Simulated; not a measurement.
The system is MgSe.

```
CELL_PARAMETERS angstrom
4.49026 0.00000 0.00000
-2.24513 3.88868 0.00000
0.00000 0.00000 2.75881
ATOMIC_POSITIONS crystal
Mg 0.00000 0.00000 0.00000
Se 0.66667 0.33333 0.50000
```

The cell was built by a generator and needn't be a form met in nature.

```yaml
Program: an electronic-structure code
Task: relaxation of cell and atoms
Functional: revPBE
Potentials_or_basis: built-in PAW
Cutoff: "420 eV (not typed: the program's choice for these potentials)"
k_mesh: 7 × 7 × 10
Occupations: fermi-dirac, width 0.05 eV
Spin: no spin polarisation
```

At the start: volume 24.09 Å³/atom.

Task: Where does the relaxation end?

Result: It ends after 13 steps and the volume is 22.38 Å³/atom (-7.1 %); space group P-6m2 (No. 187, to 0.05 Å).

The path:
| step | energy change (eV) | largest force (eV/Å) | volume (Å³) |
| --- | --- | --- | --- |
| 1 | 0.0000 | 0.0000 | 48.17 |
| 2 | -0.1554 | 0.0000 | 49.95 |
| 3 | -0.4178 | 0.0000 | 50.38 |
| 4 | -0.6963 | 0.0000 | 50.08 |
| 5 | -1.0514 | 0.0000 | 47.98 |
| 6 | -1.2658 | 0.0000 | 45.05 |
| 7 | -1.2784 | 0.0000 | 44.72 |
| 8 | -1.2790 | 0.0000 | 44.52 |
| 9 | -1.2790 | 0.0000 | 44.48 |
| 10 | -1.2926 | 0.0000 | 44.48 |
| 11 | -1.2937 | 0.0000 | 44.73 |
| 12 | -1.2937 | 0.0000 | 44.76 |
| 13 | -1.2937 | 0.0000 | 44.76 |

Final structure:
```
Mg Se
1.0
     3.83826    0.00000    0.00000
    -1.91913    3.32403    0.00000
     0.00000    0.00000    3.50853
Mg Se
1 1
Direct
  0.00000 0.00000 0.00000
  0.66667 0.33333 0.50000
```

Caveat: the plane-wave basis is chosen anew once the cell has moved, so the energies of steps on either side of that aren't comparable; the PAW data sets come from PBE, with cores solved anew for the run's functional, which leaves a small shift of forces and pressure.

Run time: the revPBE cell relaxation behind this (2 atoms in its input) took 29 s of wall time on 2 threads of Arm Neoverse V2, with a peak memory of 0.35 GiB. The command was `dft run input.yaml --threads 2 --pin off --max-ram 5632MiB --backend cpu --events-out ev --progress --plain --runs-dir out`. The host was shared, so the time is rough. The program was a development build.
